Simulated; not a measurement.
**HfS2: the band gap up the ladder of functionals**

One table from this session's results is given with a row withheld; the runs are named, their logs left out.

Code: an electronic-structure code. PAW datasets, plane waves. Simulation only: spin-unpolarised, and no claim that this is the phase found in nature.

## The structure to begin with

The cell was relaxed beforehand with r2SCAN.

In-plane lattice: a = 3.649 Å, b = 3.649 Å, γ = 120.0°; thickness between the outer nuclei 2.86 Å. Hf has 6 S at 2.55 Å; S has 3 Hf at 2.55 Å.

Structure file:

```xyz
3
Lattice="3.6490 0.0000 0.0000 -1.8245 3.1601 0.0000 0.0000 0.0000 30.4303" Properties=species:S:1:pos:R:3 pbc="T T F"
Hf    0.0000    0.0000    9.0000
S     0.0000    2.1067   10.4315
S     1.8245    1.0534    7.5685
```
The sheet repeats along a and b alone.

Set-up of the first run:

input.yaml reads:

```yaml
crystal:
  lattice:
    - [3.6489764716, 0.0, 0.0]
    - [-1.8244882358, 3.1601063222, 0.0]
    - [0.0, 0.0, 30.4302746848]
  atoms:
    - { symbol: Hf, position: [0.0, 0.0, 0.2957580927] }
    - { symbol: S, position: [0.3333333333, 0.6666666667, 0.3428010837] }
    - { symbol: S, position: [0.6666666667, 0.3333333333, 0.2487151017] }
  periodic: [true, true, false]
kpoints:
  mp_grid: { grid: [12, 12, 1] }
  band_path:
    path:
      - [0, 0, 0]
      - [0.5, 0, 0]
      - [0.333333333333, 0.333333333333, 0]
      - [0, 0, 0]
    npoints: 10
hamiltonian:
  xc: pbe
scf:
  occupations: { method: fermi_dirac, width: 0.02 }
  n_extra_bands: 4
output:
  forces: true
  stress: true
  eigenvalues: true
```

Steps of the session up to this table: PBE band path; r2SCAN at the same geometry; Single point with HSE06; PBE+SOC at the same geometry; PBE0 at the same geometry; LDA at the same geometry; Single point with HSE06+SOC; Hartree-Fock; Single point with r2SCAN0.

One of the session's tables, all rows but one given; the rest of the session is left out.

| level | gap (eV) |
| --- | --- |
| PBE | 1.34 |
| r2SCAN | 1.69 |
| HSE06 | 2.19 |
| PBE+SOC | 1.28 |
| PBE0 | 2.87 |
| LDA | ? |
| HSE06+SOC | 2.11 |
| Hartree-Fock | 8.33 |
| r2SCAN0 | 3.12 |

Estimate the missing values for LDA.

**Answer.** gap (eV): 1.19. In the column «gap (eV)» it is the lowest.

Meshes: PBE 12×12×1, r2SCAN 12×12×1, HSE06 6×6×1, PBE+SOC 12×12×1, PBE0 6×6×1, LDA 12×12×1, HSE06+SOC 6×6×1, Hartree-Fock 6×6×1, r2SCAN0 6×6×1

In words: LDA gives the least gap, 1.19 eV, and Hartree-Fock the largest, 8.33 eV. PBE reaches 61 % of the HSE06 value, and r2SCAN 77 %. PBE0 lies 0.68 eV above HSE06, which differs from it by screening the long-range exchange.

To keep in mind: Warnings in the runs' records: stress exchange threshold loose, stress scf threshold loose.
